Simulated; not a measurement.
# InGaP2 and its competing phases

All numbers below come from DFT PBE, scalar-relativistic, plane waves, PAW. All cells share a 420 eV cutoff and Γ-centred k meshes spaced at most about 0.3 Å⁻¹ (2π included). No spin polarisation.

The zero of energy is the elements' standard structures at the same level; no fitted shifts are applied. The references include black phosphorus.

All energies are static (0 K, no zero-point motion). The reference form of P is held partly by dispersion forces, which this level lacks.

The competitors are the elements and 6 reference phases of this chemical system (from databases or known types: GaP, In3Ga, InGa, InGaP2, InP, InP3), relaxed at the same level; other known phases may be missing.

The candidate was reached from: In and Ga ordered on wurtzite sites.

```xyz
4
Lattice="4.0414 0.0000 0.0000 -2.0207 3.5000 0.0000 0.0000 0.0000 6.6813" Properties=species:S:1:pos:R:3 pbc="T T T"
In    0.0000    2.3333    0.0155
Ga    2.0207    1.1667    3.3464
P     2.0207    1.1667    5.7344
P     0.0000    2.3333    2.5961
```

The lowest competing mixture at this composition:

```
phase      space group             source  share of atoms  ΔE_f (eV/atom)
  GaP  F-43m (No. 216)  Materials Project          0.5000          -0.432
  InP  F-43m (No. 216)  Materials Project          0.5000          -0.245
```

Question: What are the hull's energy here, the candidate's formation energy and its margin?

Answer: The hull lies at -0.339 eV/atom, the weighted sum of the last column. The candidate has -0.294 eV/atom, which is 45 meV/atom above it (44 meV/atom from unrounded values). The candidate matches no cell in the subsets of the Crystallography Open Database and the Materials Project at hand. That margin is within the range where metastable phases are often made. Whether it is a true minimum wasn't tested by phonons.
